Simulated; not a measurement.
**Notes on LaAsRh**

```xyz
6
Lattice="0.0115 4.2424 0.0461 4.2695 0.0115 0.0221 2.1009 2.0446 -7.6769" Properties=species:S:1:pos:R:3 pbc="T T T"
As    0.1047    0.1389   -0.0798
As    2.4034    4.4760   -3.4696
Rh    2.1140    1.8436   -4.9657
Rh    1.9117    4.0487   -1.3229
La    4.1895    4.1785   -6.3635
La    4.4282    2.0418   -2.7700
```

Single point with r2SCAN, no spin polarisation. Cutoff 500 eV, PAW datasets, 5×4×3 (shifted by 0, 0, 0.5 steps) k mesh, fermi-dirac filling (width 0.1 eV).

Q: How is the charge shared?

A: Bader charges in e: La +1.56 to +1.62, As -0.87 to -0.64, Rh -0.94 to -0.74. In the mean La gives up most and Rh takes most.

Q: What is the formation energy?

A: -0.91 eV an atom against the elements' usual phases (free molecules for gases, crystals otherwise, with no correction for O₂ or N₂), so it is bound against them; other compounds may still compete. Relaxing would lower it.

Q: Where is the largest force?

A: The largest is on As2: 4.06 eV/Å, components (0.15, -3.82, -1.37). It makes 118° with the line to a nearest neighbour, Rh3 at 2.18 Å.

Q: What does the stress say?

A: The pressure is 3.1 GPa (compression positive), so with the atoms held at these fractions the cell would first expand; the forces are large, so a full relaxation may end otherwise. The principal stresses -1.6, 4.0, 7.1 GPa differ, so its shape would change too.

Q: What happens at the Fermi level?

A: It is a metal, with about 3.8 states/eV a cell as the mean within 0.25 eV of the Fermi level, mostly Rh d (37 %), As p (26 %) and La d (24 %).

Origin: a strained cell with displaced atoms, so it need not be a known compound. Caveats: many states at the Fermi level without spin polarisation, so a magnetic state may lie lower; the k mesh is coarse if the cell is a metal; atoms or cell far from equilibrium; f levels without a U or exact exchange are poorly placed.

Timing: the run behind this (6 atoms in its input) needed 63 s of wall time on 2 threads (processor not recorded). The program was a development build.
